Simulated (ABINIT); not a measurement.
# TePt (Pm-3m) in ABINIT: single point with PBE

Aim: the single point of TePt with PBE.

Everything below comes from runs of ABINIT 10.8.3 (patched build). Logs are shortened: lines on timing, memory, paths and dates and some standing lists are left out, and cuts for length are marked. The log counts tension as positive stress, the text compression.

## (1) The structure

Symmetry: Pm-3m, No. 221, cubic system. The conventional cell has a = 3.559 Å, b = 3.559 Å, c = 3.559 Å, α = 90.00°, β = 90.00°, γ = 90.00°. Around Pt (site symmetry m-3m) lie 8 Te at 3.08 Å. Around Te (site symmetry m-3m) lie 8 Pt at 3.08 Å.

Measurements of this composition are mostly on another form, of space group No. 166.

## (2) Single point, PBE

Contents of run.abi:

```
# Pseudopotentials
pp_dirpath "./"
pseudos "Pt.upf, Te.upf"

# Structure
acell 6.7258948546 6.7258948546 6.7258948546
rprim
     1.0000000000     0.0000000000     0.0000000000
     0.0000000000     1.0000000000     0.0000000000
     0.0000000000     0.0000000000     1.0000000000
ntypat 2
znucl 78 52
natom 2
typat 1 2
xred
     0.0000000000     0.0000000000     0.0000000000
     0.5000000000     0.5000000000     0.5000000000

# Plane-wave basis
ecut 35.0

# k points
kptopt 1
ngkpt 6 6 6
nshiftk 1
shiftk 0.0 0.0 0.0

# Exchange and correlation
ixc 11

# Bands and occupations
nband 21
occopt 3
tsmear 0.05 eV

# SCF cycle
nstep 100
tolvrs 1.0e-10

# Output
iomode 3
prtwf 0
prtden 0
prteig 0
prtebands 0
enunit 2
prtvol 2
```

Potentials or basis: PseudoDojo NC SR PBE v0.4.1 standard.

Run with:

```bash
$ mpirun --bind-to none -np 4 abinit run.abi > log 2>&1
```

run.abo:

```text
.Version 10.8.3 of ABINIT
 Symmetries : space group Pm -3 m (#221); Bravais cP (primitive cubic)
================================================================================
 Values of the parameters that define the memory need of the present run
     intxc =       0    ionmov =       0      iscf =       7    lmnmax =       8
     lnmax =       8     mgfft =      36  mpssoang =       4    mqgrid =    3001
     natom =       2  nloc_mem =       1    nspden =       1   nspinor =       1
    nsppol =       1      nsym =      48    n1xccc =    2501    ntypat =       2
    occopt =       3   xclevel =       2
       mpw =        3028          nfft =       46656          nkpt =          20
================================================================================
================================================================================

--------------------------------------------------------------------------------
------------- Echo of variables that govern the present computation ------------
--------------------------------------------------------------------------------
 -outvars: echo values of preprocessed input variables --------
            acell      6.7258948546E+00  6.7258948546E+00  6.7258948546E+00 Bohr
              amu      1.95080000E+02  1.27600000E+02
             ecut      3.50000000E+01 Hartree
           enunit           2
              ixc          11
         kptrlatt        6    0    0      0    6    0      0    0    6
          kptrlen      4.03553691E+01
            natom           2
            nband          21
            ngfft          36      36      36
             nkpt          20
            nstep         100
             nsym          48
           ntypat           2
           occopt           3
           prtden           0
        prtebands           0
           prteig           0
           prtvol           2
            prtwf           0
          spgroup         221
           tolvrs      1.00000000E-10
           tsmear      1.83746611E-03 Hartree
            typat      1  2
           xangst      0.0000000000E+00  0.0000000000E+00  0.0000000000E+00
                       1.7795951388E+00  1.7795951388E+00  1.7795951388E+00
            xcart      0.0000000000E+00  0.0000000000E+00  0.0000000000E+00
                       3.3629474273E+00  3.3629474273E+00  3.3629474273E+00
             xred      0.0000000000E+00  0.0000000000E+00  0.0000000000E+00
                       5.0000000000E-01  5.0000000000E-01  5.0000000000E-01
            znucl       78.00000   52.00000

================================================================================

 chkinp: Checking input parameters for consistency.

================================================================================
== DATASET  1 ==================================================================

--- !DatasetInfo
iteration_state: {dtset: 1, }
dimensions: {natom: 2, nkpt: 20, mband: 21, nsppol: 1, nspinor: 1, nspden: 1, mpw: 3028, }
cutoff_energies: {ecut:  35.0, pawecutdg:  -1.0, }
electrons: {nelect:   3.40000000E+01, charge:   0.00000000E+00, occopt:   3.00000000E+00, tsmear:   1.83746611E-03, }
meta: {optdriver: 0, ionmov: 0, optcell: 0, iscf: 7, paral_kgb: 0, }
...

 Exchange-correlation functional for the present dataset will be:
  GGA: Perdew-Burke-Ernzerhof functional - ixc=11
  J.P.Perdew, K.Burke, M.Ernzerhof, PRL 77, 3865 (1996)

 Real(R)+Recip(G) space primitive vectors, cartesian coordinates (Bohr,Bohr^-1):
 R(1)=  6.7258949  0.0000000  0.0000000  G(1)=  0.1486791  0.0000000  0.0000000
 R(2)=  0.0000000  6.7258949  0.0000000  G(2)=  0.0000000  0.1486791  0.0000000
 R(3)=  0.0000000  0.0000000  6.7258949  G(3)=  0.0000000  0.0000000  0.1486791
 Unit cell volume ucvol=  3.0426376E+02 bohr^3
 Angles (23,13,12)=  9.00000000E+01  9.00000000E+01  9.00000000E+01 degrees

 getcut: wavevector=  0.0000  0.0000  0.0000  ngfft=  36  36  36
         ecut(hartree)=     35.000   => boxcut(ratio)=   2.00980

--- Pseudopotential description ------------------------------------------------
- pspini: atom type   1  psp file is ./Pt.upf
[... 171 lines left out ...]
 cartesian forces (eV/Angstrom) at end:
    1     -0.00000000000000    -0.00000000000000    -0.00000000000000
    2     -0.00000000000000    -0.00000000000000    -0.00000000000000
 frms,max,avg= 0.0000000E+00 0.0000000E+00   0.000E+00  0.000E+00  0.000E+00 e/A
 length scales=  6.725894854600  6.725894854600  6.725894854600 bohr
              =  3.559190277569  3.559190277569  3.559190277569 angstroms
 Fermi (or HOMO) energy (hartree) =   0.35242   Average Vxc (hartree)=  -0.43988
 Eigenvalues (hartree) for nkpt=  20  k points:
 kpt#   1, nband= 21, wtk=  0.00463, kpt=  0.0000  0.0000  0.0000 (reduced coord)
  -3.24903   -1.56428   -1.56428   -1.56428   -1.03987   -1.03987   -1.03886   -1.03886
  -1.03886   -0.14704    0.22261    0.22261    0.27615    0.27615    0.27615    0.31166
   0.31166    0.31166    0.35261    0.60401    0.60401
      occupation numbers for kpt#   1
   2.00000    2.00000    2.00000    2.00000    2.00000    2.00000    2.00000    2.00000
   2.00000    2.00000    2.00000    2.00000    2.00000    2.00000    2.00000    2.00000
   2.00000    2.00000    0.94944    0.00000    0.00000
 kpt#   2, nband= 21, wtk=  0.02778, kpt=  0.1667  0.0000  0.0000 (reduced coord)
  -3.24903   -1.56441   -1.56429   -1.56429   -1.03986   -1.03972   -1.03889   -1.03889
  -1.03885   -0.13734    0.19469    0.22520    0.25295    0.25295    0.26851    0.27673
   0.34558    0.34558    0.41629    0.59258    0.64474
      occupation numbers for kpt#   2
   2.00000    2.00000    2.00000    2.00000    2.00000    2.00000    2.00000    2.00000
   2.00000    2.00000    2.00000    2.00000    2.00000    2.00000    2.00000    2.00000
   1.95275    1.95275    0.00000    0.00000    0.00000
 kpt#   3, nband= 21, wtk=  0.02778, kpt=  0.3333  0.0000  0.0000 (reduced coord)
[... 128 lines left out ...]
  -3.24901   -1.56467   -1.56467   -1.56454   -1.03915   -1.03910   -1.03910   -1.03908
  -1.03892   -0.03794    0.14640    0.14640    0.17492    0.27522    0.30270    0.32808
   0.32808    0.35677    0.38817    0.48569    0.48569
      occupation numbers for kpt#  19
   2.00000    2.00000    2.00000    2.00000    2.00000    2.00000    2.00000    2.00000
   2.00000    2.00000    2.00000    2.00000    2.00000    2.00000    2.00000    2.00000
   2.00000    0.17174    0.00000    0.00000    0.00000
 kpt#  20, nband= 21, wtk=  0.00463, kpt=  0.5000  0.5000  0.5000 (reduced coord)
  -3.24901   -1.56466   -1.56466   -1.56466   -1.03914   -1.03914   -1.03914   -1.03892
  -1.03892   -0.02259    0.14114    0.14114    0.14114    0.30305    0.30305    0.38919
   0.38919    0.38920    0.40838    0.40838    0.41220
      occupation numbers for kpt#  20
   2.00000    2.00000    2.00000    2.00000    2.00000    2.00000    2.00000    2.00000
   2.00000    2.00000    2.00000    2.00000    2.00000    2.00000    2.00000    0.00000
   0.00000    0.00000    0.00000    0.00000    0.00000
 Fermi (or HOMO) energy (eV) =   9.58985   Average Vxc (eV)= -11.96967
 Eigenvalues (   eV  ) for nkpt=  20  k points:
 kpt#   1, nband= 21, wtk=  0.00463, kpt=  0.0000  0.0000  0.0000 (reduced coord)
 -88.41051  -42.56626  -42.56626  -42.56626  -28.29625  -28.29625  -28.26875  -28.26875
 -28.26875   -4.00130    6.05760    6.05760    7.51447    7.51447    7.51447    8.48068
   8.48068    8.48068    9.59491   16.43606   16.43606
 kpt#   2, nband= 21, wtk=  0.02778, kpt=  0.1667  0.0000  0.0000 (reduced coord)
 -88.41060  -42.56983  -42.56637  -42.56637  -28.29616  -28.29210  -28.26971  -28.26971
 -28.26868   -3.73713    5.29768    6.12793    6.88301    6.88301    7.30659    7.53025
   9.40376    9.40376   11.32796   16.12498   17.54439
 kpt#   3, nband= 21, wtk=  0.02778, kpt=  0.3333  0.0000  0.0000 (reduced coord)
 -88.41053  -42.57597  -42.56596  -42.56596  -28.29592  -28.28371  -28.27156  -28.27156
 -28.26847   -3.06924    3.18975    6.27586    6.27586    6.27640    7.56215    7.79528
  10.80483   10.80483   12.67315   15.51883   16.62789
 kpt#   4, nband= 21, wtk=  0.01389, kpt=  0.5000  0.0000  0.0000 (reduced coord)
 -88.41014  -42.57767  -42.56493  -42.56493  -28.29574  -28.27937  -28.27239  -28.27239
 -28.26825   -2.60419    2.15290    6.06028    6.06028    6.35502    7.57833    8.22916
  11.64535   11.64535   13.91583   14.49423   15.22368
 kpt#   5, nband= 21, wtk=  0.05556, kpt=  0.1667  0.1667  0.0000 (reduced coord)
[... 48 lines left out ...]
 -88.41022  -42.57412  -42.57412  -42.57399  -28.27692  -28.27692  -28.27498  -28.27450
 -28.27450   -1.68038    4.43731    4.43731    5.26846    7.16897    7.40945    7.40945
   9.61179    9.61179   11.21443   14.07757   14.07757
 kpt#  18, nband= 21, wtk=  0.05556, kpt=  0.5000  0.3333  0.3333 (reduced coord)
 -88.41020  -42.57713  -42.57395  -42.57383  -28.27688  -28.27593  -28.27544  -28.27450
 -28.27273   -1.36305    3.92536    4.31069    5.41254    7.27241    7.47286    8.25309
   8.47066   10.63725   10.99677   12.53949   14.20098
 kpt#  19, nband= 21, wtk=  0.02778, kpt=  0.5000  0.5000  0.3333 (reduced coord)
 -88.41014  -42.57693  -42.57693  -42.57341  -28.27674  -28.27545  -28.27545  -28.27474
 -28.27056   -1.03252    3.98378    3.98378    4.75975    7.48903    8.23693    8.92764
   8.92764    9.70810   10.56273   13.21627   13.21627
 kpt#  20, nband= 21, wtk=  0.00463, kpt=  0.5000  0.5000  0.5000 (reduced coord)
 -88.41010  -42.57659  -42.57659  -42.57659  -28.27642  -28.27642  -28.27642  -28.27049
 -28.27049   -0.61476    3.84065    3.84065    3.84065    8.24637    8.24637   10.59037
  10.59037   10.59060   11.11249   11.11249   11.21643
 Total charge density [el/Bohr^3]
)     Maximum=    1.5863E+00  at reduced coord.    0.5000    0.5000    0.6111
)Next maximum=    1.5863E+00  at reduced coord.    0.5000    0.6111    0.5000
)     Minimum=    9.0961E-05  at reduced coord.    0.5000    0.5000    0.5000
)Next minimum=    1.5796E-02  at reduced coord.    0.5000    0.2500    0.0000
   Integrated=    3.4000E+01

--- !EnergyTerms
iteration_state     : {dtset: 1, }
comment             : Components of total free energy in Hartree
kinetic             :  9.44205908413039E+01
hartree             :  4.64374913245014E+01
xc                  : -4.83733001785925E+01
Ewald energy        : -1.56674145403380E+02
psp_core            :  7.06967708851545E+00
local_psp           : -1.56658088379081E+02
non_local_psp       : -2.16534779427013E+01
internal            : -2.35431252649434E+02
'-kT*entropy'       : -2.75908194874811E-04
total_energy        : -2.35431528557629E+02
total_energy_eV     : -6.40641825806335E+03
band_energy         : -2.30728015577298E+01
...

 Cartesian components of stress tensor (hartree/bohr^3)
  sigma(1 1)=  3.72270957E-04  sigma(3 2)=  0.00000000E+00
  sigma(2 2)=  3.72270957E-04  sigma(3 1)=  0.00000000E+00
  sigma(3 3)=  3.72270957E-04  sigma(2 1)=  0.00000000E+00

-Cartesian components of stress tensor (GPa)         [Pressure= -1.0953E+01 GPa]
- sigma(1 1)=  1.09525897E+01  sigma(3 2)=  0.00000000E+00
- sigma(2 2)=  1.09525897E+01  sigma(3 1)=  0.00000000E+00
- sigma(3 3)=  1.09525897E+01  sigma(2 1)=  0.00000000E+00

== END DATASET(S) ==============================================================
================================================================================

 -outvars: echo values of variables after computation  --------
            acell      6.7258948546E+00  6.7258948546E+00  6.7258948546E+00 Bohr
           etotal     -2.3543152856E+02
            fcart     -0.0000000000E+00 -0.0000000000E+00 -0.0000000000E+00
                      -0.0000000000E+00 -0.0000000000E+00 -0.0000000000E+00
           strten      3.7227095723E-04  3.7227095723E-04  3.7227095723E-04
                       0.0000000000E+00  0.0000000000E+00  0.0000000000E+00
           xangst      0.0000000000E+00  0.0000000000E+00  0.0000000000E+00
                       1.7795951388E+00  1.7795951388E+00  1.7795951388E+00
             xred      0.0000000000E+00  0.0000000000E+00  0.0000000000E+00
                       5.0000000000E-01  5.0000000000E-01  5.0000000000E-01
 Calculation completed.
```

Run time: 12 s. Hardware: 4 MPI ranks of Arm Neoverse V1, shared host; peak memory 0.28 GiB.

What came out:

| Quantity | Value |
| --- | --- |
| Free energy | -6406.4183 eV |
| Band gap on the k mesh | none (metal or under the smearing width) |
| Valence electrons inside the program's atomic spheres | Pt 14.52; Te 11.85 |

Levels at points of the mesh, in eV from the Fermi level:
```tsv
k point	band 15	band 16	band 17	band 18	band 19	band 20
(0.00, 0.00, 0.00)	-2.08	-1.11	-1.11	-1.11	0.01	6.85
(0.50, 0.00, 0.00)	-2.01	-1.36	2.06	2.06	4.33	4.90
(0.50, 0.50, 0.00)	-2.61	-1.82	-1.38	-0.25	0.70	8.08
(0.50, 0.50, 0.50)	-1.34	1.00	1.00	1.00	1.52	1.52
```

Caveat: the cutoff is too short for stress, so the log's stress isn't used.
